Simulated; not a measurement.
Two states of Cu2SnIrSe4

```yaml
crystal:
  lattice:
    - [7.14350, 0.00000, 0.00000]
    - [2.31377, -5.25042, 0.00000]
    - [0.00000, 0.00000, 22.60100]
  atoms:
    - { symbol: Ir, position: [0.33285, 0.82113, 0.19248] }
    - { symbol: Ir, position: [0.76511, 0.62120, 0.42951] }
    - { symbol: Se, position: [0.81208, 0.31811, 0.04084] }
    - { symbol: Se, position: [0.20208, 0.13427, 0.27453] }
    - { symbol: Se, position: [0.40897, 0.99066, 0.10562] }
    - { symbol: Se, position: [0.83309, 0.87598, 0.33486] }
    - { symbol: Se, position: [0.01491, 0.78415, 0.17020] }
    - { symbol: Se, position: [0.43803, 0.55284, 0.39115] }
    - { symbol: Se, position: [0.62640, 0.43960, 0.20017] }
    - { symbol: Se, position: [0.05048, 0.30634, 0.44208] }
    - { symbol: Sn, position: [0.12403, 0.43213, 0.07924] }
    - { symbol: Sn, position: [0.53888, 0.25518, 0.31326] }
    - { symbol: Cu, position: [0.74977, 0.11658, 0.13485] }
    - { symbol: Cu, position: [0.12611, 0.95737, 0.36738] }
    - { symbol: Cu, position: [0.53983, 0.73287, 0.01208] }
    - { symbol: Cu, position: [0.96575, 0.54936, 0.25112] }
```

Single point with PBEsol, with U_eff = 4.92 eV on Cu d, U_eff = 3.05 eV on Ir d (all-electron-ortho-atomic projectors). Cutoff 420 eV, PAW datasets, 3×4×1 (shifted by 0.5, 0, 0 steps) k mesh, fermi-dirac filling (width 0.1 eV).

State A: no moments (no spin polarisation). State B: Ir2 up (collinear spin).

Which state is lower, and how do they differ?

They are level within 1 meV an atom.

```
state  free energy (meV/atom)  largest moment in a small sphere (μB)  net moment (μB/cell)           gap on mesh (eV)  pressure (GPa)  largest force (eV/Å)
    A                     0.8                                   0.00                  0.00  0.03 (under the smearing)            -1.1                  3.70
    B                     0.0                                   0.36                  0.67                      metal            -1.1                  3.86
```

Origin: a slab in vacuum, so it need not be a known compound. Caveats: the exchange-correlation potential is rough where the density is thin; the k mesh is coarse if the cell is a metal; atoms or cell far from equilibrium; stress is the mean over slab and vacuum; many states at the Fermi level without spin polarisation, so a magnetic state may lie lower.

Time and hardware: of two timed runs behind this (inputs of 16 atoms), the shorter needed 64 s of wall time and the longer 3 min, on 4 threads (processor not recorded). The program was a development build.
